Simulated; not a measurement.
Method: DFT PBE, scalar-relativistic, plane waves, PAW, and for the lanthanide a 4f-in-core norm-conserving potential. Settings: cutoff 690 eV, Γ-centred meshes spaced at most about 0.3 Å⁻¹, and about 0.25 Å⁻¹ or finer for metals (2π included), Gaussian smearing. No spin polarisation.

All energies are static (0 K, no zero-point motion).

Question: Which of these relaxed structures of HoSiI4 is the lowest in energy?
A.

```
Ho Si I
1.0
     4.08107    0.00000    0.00000
    -2.04054    3.53431    0.00000
     0.00000    0.00000   16.31379
Ho Si I
1 1 4
Direct
  0.66667 0.33333 0.50000
  0.66667 0.33333 0.00000
  0.33333 0.66667 0.62105
  0.00000 0.00000 0.88397
  0.00000 0.00000 0.11603
  0.33333 0.66667 0.37895
```

B.

```
Ho Si I
1.0
     8.09884    0.00000    0.00000
     0.00000    4.29688    0.00000
    -3.84820    0.00000    7.77534
Ho Si I
1 1 4
Direct
  0.50000 0.50000 0.50000
  0.00000 0.00000 0.00000
  0.56916 0.00000 0.28997
  0.91297 0.50000 0.74187
  0.08703 0.50000 0.25813
  0.43084 0.00000 0.71003
```

Answer: B. The other, A, lies 43 meV/atom higher. Forms: B P2/m; A P-6m2. Counting I or Si atoms around Ho (for each partner element, those within 1.25 times its shortest distance or 1.15 times the sum of covalent radii, where it is the nearest in units of that sum or under 1.3): B has Ho 6; A has Ho 6. Both come from invented guesses.

No dispersion correction is applied, so the spacing and binding between layers, chains or molecules are poorly described (P2/m, P-6m2), and this can change margins and order among such cells. Spin–orbit coupling, which can matter for I, is left out. In P2/m, P-6m2 an odd number of valence electrons (the lanthanide is held trivalent, its 4f shell in the core) allows no gap without spin; another valence of the lanthanide, a larger cell or a magnetic state could open one. Cells relaxed within their symmetry can be saddle points. Some types were kept out of the candidates beforehand, so the set may lack a known form.

The lanthanide is trivalent by construction, without f bands, f moments or other valences.
